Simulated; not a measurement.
# Stability test of a SrOs₂ cell

Theory: DFT PBE, scalar-relativistic, plane waves, PAW. Settings: cutoff 420 eV, Γ-centred mesh 20×20×20 on the computed 3-atom cell, Gaussian smearing of 0.10 eV; no spin polarisation.

The cell below (3 atoms, I4/mmm (No. 139)) is relaxed within its symmetry. It is a trial structure, and others of SrOs₂ can lie lower.

```xyz
3
Lattice="-1.5291 1.5291 6.5193 1.5291 -1.5291 6.5193 1.5291 1.5291 -6.5193" Properties=species:S:1:pos:R:3 pbc="T T T"
Sr    0.0000    0.0000    0.0000
Os    0.0000    0.0000    9.1177
Os    0.0000    0.0000    3.9208
```

For the test a repeat of it with 6 atoms was strained at random by about 1.5 %, the atoms were moved at random (σ = 0.15 Å), and all was relaxed without symmetry on a coarse k mesh with 0.1 eV smearing.

For metals, differences of a few meV/atom aren't resolved. Spin–orbit coupling is left out.

Task: Is the structure stable against such a distortion?

Result: It returns to I4/mmm (No. 139), within 1 meV/atom of the start's energy. No instability shows in this cell, though one random start can't exclude a very soft mode.

Wall times, where recorded: PBE single point (6 atoms), 22 s; PBE cell relaxation (2 runs, 3 to 6 atoms), 6 to 9.5 min each. They ran on one thread of Arm Neoverse V2. Each time covers all that its run computed. The hosts were shared, so the times are rough. The program was a development build.
